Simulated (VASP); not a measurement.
Write the native input for VASP 6.6.1 that does the following.

```yaml
Task: single point
Functional: PBE
Dispersion: D3(BJ)
Potentials_or_basis: VASP PAW PBE potentials, release 64 (Se, Zr_sv)
Cutoff: 520 eV
k_mesh: 12 × 12 × 1
Occupations: gaussian, width 0.04 eV
Spin: no spin polarisation
Dipole_correction: yes
Further_INCAR_settings: ALGO = Fast; EDIFF = 1e-07; NBANDS = 19
```

The structure of ZrSe2 lies in POSCAR:

```
ZrSe2
1.0
    3.7545335657      0.0000000000      0.0000000000
   -1.8772667829      3.2515214473      0.0000000000
    0.0000000000      0.0000000000     26.5600000000
Se Zr
2 1
Direct
    0.3333333333      0.6666666667      0.2842888841
    0.6666666667      0.3333333333      0.4041605035
    0.0000000000      0.0000000000      0.3443008156
```

The cell was built by a generator and needn't be a form met in nature.

These files were run (other wordings do the same):

INCAR

```
  PREC = Accurate
  ENCUT = 520
  EDIFF = 1E-7
  ISMEAR = 0
  SIGMA = 0.04
  LREAL = F
  LASPH = T
  NELM = 100
  ALGO = Fast
  ISIF = 2
  LWAVE = F
  LCHARG = T
  LDIPOL = T
  IDIPOL = 3
  DIPOL = 0.5 0.5 0.344
  GGA = PE
  IVDW = 12
  LELF = T
  LVHAR = T
  LVACPOTAV = T
  NBANDS = 19
```

KPOINTS

```
Automatic mesh
0
Gamma
  12 12 1
```

Potentials or basis: VASP PAW PBE potentials, release 64 (Se, Zr_sv).

The run is started by

```bash
$ cat potpaw_PBE.64/Se/POTCAR potpaw_PBE.64/Zr_sv/POTCAR > POTCAR
$ mpirun -np 1 vasp_std > vasp.out
```

Results of the run:

```
Largest force                          : 0.052 eV/Å
Band gap on the k mesh                 : 0.38 eV, indirect (least direct gap 1.10 eV)
Dispersion energy per atom             : -0.273 eV
Ionisation potential of the upper face : 5.52 eV
```

Wall time 7 min on 1 thread of Intel(R) Xeon(R) Platinum 8175M CPU @ 2.50GHz (Skylake/Cascade Lake), on a shared host, peak memory 0.46 GiB.
